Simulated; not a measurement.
## Bi started on an Al site in zincblende AlN, 64 atoms, charge +1

All numbers come from an electronic-structure code (PAW, plane waves, no spin–orbit coupling) at the single k point (¼, ¼, ¼) without its symmetry partners. The atoms were relaxed with PBEsol in a fixed cell; other functionals are single points on those atoms unless said otherwise. The valence top and gap of the host come from its small cell on a dense mesh, with the band extrema sought between the mesh points, lined up by the mean potential, PBEsol gap 3.19 eV, HSE06 gap 4.55 eV, r²SCAN gap 3.94 eV. The charge correction uses an assumed dielectric constant of 8.5.

Relaxed structure:

```cif
data_structure
_symmetry_space_group_name_H-M 'P 1'
_symmetry_Int_Tables_number 1
_cell_length_a 8.7554
_cell_length_b 8.7554
_cell_length_c 8.7554
_cell_angle_alpha 90.000
_cell_angle_beta 90.000
_cell_angle_gamma 90.000
_cell_volume 671.17
loop_
_atom_site_label
_atom_site_type_symbol
_atom_site_fract_x
_atom_site_fract_y
_atom_site_fract_z
_atom_site_occupancy
Al1 Al 0.99983 0.00029 0.99962 1
Al2 Al 0.99992 0.00034 0.49946 1
Al3 Al 0.99992 0.50018 0.99973 1
Al4 Al 0.99991 0.50028 0.49961 1
Al5 Al 0.49969 0.00034 0.99971 1
Al6 Al 0.49983 0.00032 0.49961 1
Al7 Al 0.49983 0.50028 0.99966 1
Al8 Al 0.24851 0.24897 0.99969 1
Al9 Al 0.24278 0.24321 0.49840 1
Al10 Al 0.24866 0.75155 0.99947 1
Al11 Al 0.24284 0.75729 0.50051 1
Al12 Al 0.75110 0.24912 0.99946 1
Al13 Al 0.75691 0.24322 0.50055 1
Al14 Al 0.75115 0.75160 0.99995 1
Al15 Al 0.75714 0.75757 0.49851 1
Al16 Al 0.24853 0.00033 0.24834 1
Al17 Al 0.24865 0.00009 0.75090 1
Al18 Al 0.24280 0.49900 0.24260 1
Al19 Al 0.24279 0.50117 0.75669 1
Al20 Al 0.75112 0.00013 0.24843 1
Al21 Al 0.75112 0.00066 0.75090 1
Al22 Al 0.75693 0.50128 0.24257 1
Al23 Al 0.75712 0.49923 0.75691 1
Al24 Al 0.99989 0.24900 0.24833 1
Al25 Al 0.99966 0.24910 0.75091 1
Al26 Al 0.99972 0.75158 0.24843 1
Al27 Al 0.00020 0.75158 0.75088 1
Al28 Al 0.49855 0.24322 0.24258 1
Al29 Al 0.50068 0.24324 0.75669 1
Al30 Al 0.50077 0.75734 0.24259 1
Al31 Al 0.49876 0.75756 0.75690 1
Bi1 Bi 0.50027 0.50056 0.49992 1
N1 N 0.12472 0.12509 0.12454 1
N2 N 0.12222 0.12262 0.62614 1
N3 N 0.12223 0.62668 0.12207 1
N4 N 0.12515 0.62559 0.62501 1
N5 N 0.62630 0.12258 0.12203 1
N6 N 0.62517 0.12556 0.62502 1
N7 N 0.62517 0.62557 0.12495 1
N8 N 0.64385 0.64428 0.64372 1
N9 N 0.37472 0.37511 0.12473 1
N10 N 0.35654 0.35697 0.64297 1
N11 N 0.37366 0.87810 0.12204 1
N12 N 0.37476 0.87530 0.62499 1
N13 N 0.87772 0.37403 0.12200 1
N14 N 0.87490 0.37516 0.62499 1
N15 N 0.87523 0.87561 0.12459 1
N16 N 0.87785 0.87828 0.62624 1
N17 N 0.37470 0.12534 0.37454 1
N18 N 0.37368 0.12258 0.87753 1
N19 N 0.35654 0.64355 0.35635 1
N20 N 0.37476 0.62558 0.87472 1
N21 N 0.87774 0.12254 0.37350 1
N22 N 0.87525 0.12514 0.87507 1
N23 N 0.87492 0.62557 0.37461 1
N24 N 0.87789 0.62676 0.87772 1
N25 N 0.12494 0.37510 0.37454 1
N26 N 0.12218 0.37408 0.87755 1
N27 N 0.12219 0.87809 0.37354 1
N28 N 0.12474 0.87563 0.87508 1
N29 N 0.64331 0.35681 0.35623 1
N30 N 0.62517 0.37515 0.87470 1
N31 N 0.62515 0.87529 0.37461 1
N32 N 0.62638 0.87828 0.87771 1
```

Chemical potentials μ are those of reference phases of the elements at zero temperature by the same functional (the usual solids, diamond for C, grey Sn, and the molecules H2, N2, O2, F2, Cl2, Br2 and S8).

| functional | E(defect) − E(host) − Σ nμ + q·E_VBM (eV) | monopole (eV) | alignment (eV) | formation energy at E_F = VBM (eV) | moment (μB) | wall time, shared host |
| --- | --- | --- | --- | --- | --- | --- |
| PBEsol | 4.34 | 0.27 | 0.31 | 4.92 | 1.0 | 40 s on 8 threads of Platinum 8488C (relaxation) |

Problem. Estimate the formation energy and moment that HSE06 gives on these atoms.

Solution. 4.78 eV at E_F = VBM (4.18 eV before the monopole term 0.27 eV and the alignment 0.33 eV), moment 1.0 μB. r²SCAN gives 5.30 eV.

Problem. How does the monopole term follow by hand for this cubic cell?

Solution. q²·α·e²/(4πε₀)/(2εL) with the Madelung constant α = 2.837 and e²/4πε₀ = 14.40 eV·Å: 1 × 2.837 × 14.40 / (2 × 8.5 × 8.755) = 0.27 eV.

HSE06 one-electron levels near the gap (the ten most localised at most), from the host's valence top, not corrected for the charge's images:

```csv
level (eV),spin,filling,atoms sharing it,element of the atom with most weight
-0.17,up,1.00,33.8,spread
-0.16,down,1.00,33.7,spread
-0.16,up,1.00,35.1,spread
-0.16,up,1.00,35.6,spread
-0.12,down,1.00,34.8,spread
-0.12,down,1.00,34.8,spread
0.03,down,1.00,35.9,spread
0.03,down,1.00,35.9,spread
2.42,up,1.00,7.0,Bi
3.98,down,0.00,7.3,Bi
```

r²SCAN one-electron levels near the gap (the ten most localised at most), from the host's valence top, not corrected for the charge's images:

```
level (eV)  spin  filling  atoms sharing it  element of the atom with most weight
     -0.29  down     1.00              36.6                                spread
     -0.29  down     1.00              36.6                                spread
     -0.14    up     1.00              33.4                                spread
     -0.14    up     1.00              34.9                                spread
     -0.13  down     1.00              33.2                                spread
     -0.13    up     1.00              35.5                                spread
     -0.10  down     1.00              35.5                                spread
     -0.10  down     1.00              35.6                                spread
      2.20    up     1.00               7.1                                    Bi
      3.09  down     0.00               7.3                                    Bi
```

All elements are taken at their own reference at once; growth conditions shift these energies, within the limits that competing phases set.

One k point and a cell of this size can leave errors of several tenths of an eV in such numbers.

Hardware for the timed runs behind this: 7 to 8 threads of Arm Neoverse V2 (where recorded), plus one NVIDIA GB200 or GB300 GPU for 2 of the runs. Some machines were shared, and the program was a development build.
